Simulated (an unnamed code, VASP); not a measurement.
# Cr: VASP beside the unnamed code

```xyz
1
Lattice="-1.4150 1.4150 1.4150 1.4150 -1.4150 1.4150 1.4150 1.4150 -1.4150" Properties=species:S:1:pos:R:3 pbc="T T T"
Cr    0.0000    0.0000    0.0000
```

Alike in both runs: task single point; functional r2SCAN; k mesh 15 × 15 × 15; occupations gaussian, width 0.1 eV; no spin polarisation.

|  | VASP | unnamed code |
| --- | --- | --- |
| version | VASP 6.6.1 | unnamed code |
| potentials or method | VASP PAW PBE potentials, release 64 (Cr_pv) | plane waves (500 eV) with PAW, scalar-relativistic |
| plane-wave cutoff (eV) | 520 | 500 |
| valence electrons in the cell | 12 | 14 |

```csv
,VASP,unnamed code,unnamed code less VASP
pressure (GPa),0.6,-0.1,-0.66
```

The functional is the same, so the differences come from potentials, cutoffs and numerics. The two sets of potentials don't hold the same shells in valence.

Caveats: the PAW data sets were made with another functional, which shifts forces and pressure a little (VASP); the run has no spin polarisation. Spin polarisation is off, so any magnetic state and its effect on volume and gap are missing.

Time and hardware:

- unnamed code: 1.3 s of wall time on 2 threads of an Arm Neoverse V1, started by `dft run input.yaml --threads 2 --pin off --max-ram 5120MiB --backend cpu --events-out ev --progress --plain --runs-dir out`.

Each time is that of a single run on a host shared with other jobs, which can slow it. A run may also have computed things that aren't shown. The unnamed code was a development build.
